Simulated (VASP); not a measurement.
C: single point with PBE

The system is C.

```
C
1.0
     4.15280    0.00000    0.00000
    -2.07640    3.59643    0.00000
     0.00000    0.00000    2.54585
C
3
Direct
  0.00000 0.00000 0.00000
  0.33333 0.66667 0.50000
  0.66667 0.33333 0.50000
```

The cell was built by a generator and needn't be a form met in nature.

```yaml
Program: VASP 6.6.1
Task: single point
Functional: PBE
Potentials_or_basis: VASP PAW PBE potentials, release 64 (C)
Cutoff: 520 eV
k_mesh: 6 × 6 × 8
Occupations: gaussian, width 0.1 eV
Spin: no spin polarisation
```

| Item | Value |
| --- | --- |
| Pressure | -31.3 GPa |
| Band gap on the k mesh | none (metal or under the smearing width) |

Stress tensor (GPa, compression positive):
```
-30.99   0.00   0.00
  0.00 -30.99   0.00
  0.00   0.00 -31.85
```

Levels at points of the mesh, in eV from the Fermi level:
```tsv
k point	band 2	band 3	band 4	band 5	band 6	band 7	band 8	band 9	band 10	band 11
(0.00, 0.00, 0.00)	-7.10	-6.58	-2.05	-2.05	-1.81	-1.81	2.40	4.56	4.75	4.75
(0.50, 0.00, 0.00)	-10.68	-7.80	-4.10	0.61	0.71	2.34	3.12	3.30	3.44	3.65
(0.00, 0.00, 0.50)	-8.03	-4.43	-1.88	-1.10	-0.44	-0.44	-0.13	0.93	0.93	2.80
(0.50, 0.00, 0.50)	-7.32	-6.89	-3.55	-2.65	-1.27	-1.20	0.66	2.35	2.77	3.45
```

It took 35 s on 1 thread of AMD EPYC 7R43 64-Core Processor (Zen 3), on a shared host, peak memory 0.11 GiB.

Caveat: the pressure on the cell as given is tens of GPa.
